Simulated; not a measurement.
Relaxing chromium (diamond)

Theory: DFT, PBE, plane waves (420 eV) with PAW, scalar-relativistic.

k-point mesh 11×11×11, Fermi-Dirac smearing 0.1 eV, no spin polarisation. Cell and atoms relax.

Starting structure:

```
Cr
1.0
     0.00000    2.52977    2.52977
     2.52977    0.00000    2.52977
     2.52977    2.52977    0.00000
Cr
2
Direct
  0.12500 0.12500 0.12500
  0.87500 0.87500 0.87500
```

Question: What cell does the relaxation end in?

Answer: Fd-3m with a = 5.100 Å; 16.58 Å³ per atom against 16.19 at the start (2.4 %).

Question: How much energy does the relaxation gain?

Answer: 3.1 meV per atom.

Path of the relaxation (the plane waves are chosen anew near the end, which can shift the energy a little):

| step | E − E(final) (meV/atom) | V (Å³/atom) | P (GPa) | max force (eV/Å) |
| --- | --- | --- | --- | --- |
| 0 | 3.11 | 16.190 | 2.57 | 0.000 |
| 1 | 0.78 | 16.393 | 1.21 | 0.000 |
| 2 | 0.11 | 16.580 | 0.04 | 0.000 |
| 3 | 0.00 | 16.580 | 0.04 | 0.000 |

Spin polarisation is off here; a magnetic state may lie lower.

Timing: the PBE relaxation behind this (2 atoms in its input) took 11 s of wall time on one thread of Intel Xeon Platinum 8259CL (Skylake/Cascade Lake). The host was shared, so the time is rough. The program was a development build.
